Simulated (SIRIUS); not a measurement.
Here is a SIRIUS 7.10.0 calculation.

The input sirius.json:

```json
{
  "control": {
    "processing_unit": "cpu",
    "verbosity": 2,
    "num_bands_to_print": 20,
    "print_forces": true,
    "print_stress": true
  },
  "parameters": {
    "electronic_structure_method": "pseudopotential",
    "xc_functionals": ["XC_GGA_X_PBE", "XC_GGA_C_PBE"],
    "gk_cutoff": 9.2,
    "pw_cutoff": 18.4,
    "ngridk": [5, 5, 3],
    "shiftk": [0, 0, 0],
    "smearing": "fermi_dirac",
    "smearing_width": 0.0018374661,
    "num_bands": 20,
    "num_mag_dims": 0,
    "num_dft_iter": 100,
    "energy_tol": 1e-08,
    "density_tol": 1e-06
  },
  "iterative_solver": {
    "type": "davidson",
    "min_tolerance": 1e-09,
    "tolerance_scale": [0.1, 0.25]
  },
  "mixer": {
    "type": "anderson",
    "beta": 0.7,
    "max_history": 8
  },
  "settings": {
    "tol_ne": 1e-10,
    "pseudo_grid_cutoff": 6.5
  },
  "unit_cell": {
    "lattice_vectors": [
      [1.0, 0.0, 0.0],
      [-0.499998614563, 0.866025486496, 0.0],
      [0.0, 0.0, 1.407299035459]
    ],
    "lattice_vectors_scale": 6.819964892,
    "atom_coordinate_units": "lattice",
    "atom_types": ["Ca", "F"],
    "atom_files": {
      "Ca": "Ca.json",
      "F": "F.json"
    },
    "atoms": {
      "Ca": [
        [0.0, 0.0, 0.0]
      ],
      "F": [
        [0.33333, 0.66667, 0.18856],
        [0.66667, 0.33333, 0.81144]
      ]
    }
  }
}
```

Potentials or basis: SG15 1.2 PBE (norm-conserving).

Launch:

```sh
$ upf_to_json Ca_ONCV_PBE-1.2.upf
$ upf_to_json F_ONCV_PBE-1.2.upf
$ OMP_NUM_THREADS=1 sirius.scf --input=sirius.json --output=out.json --task=0
```

Q: What does it give for the band gap on the k mesh?

A: 6.60 eV.

Q: What does it give for the pressure?

A: -0.1 GPa.

Q: Predict the largest force.

A: 0.016 eV/Å.

Forces on the atoms (eV/Å):
```
Ca   0.000  0.000  0.000
F    0.000  0.000 -0.016
F    0.000  0.000  0.016
```

Caveat: an odd mesh through Γ misses points on the zone boundary, where band edges often lie.

The PBE single point behind this (3 atoms in its input) took 1.7 min (wall time) on one thread of Arm Neoverse V2. The host was shared, so the time is rough.
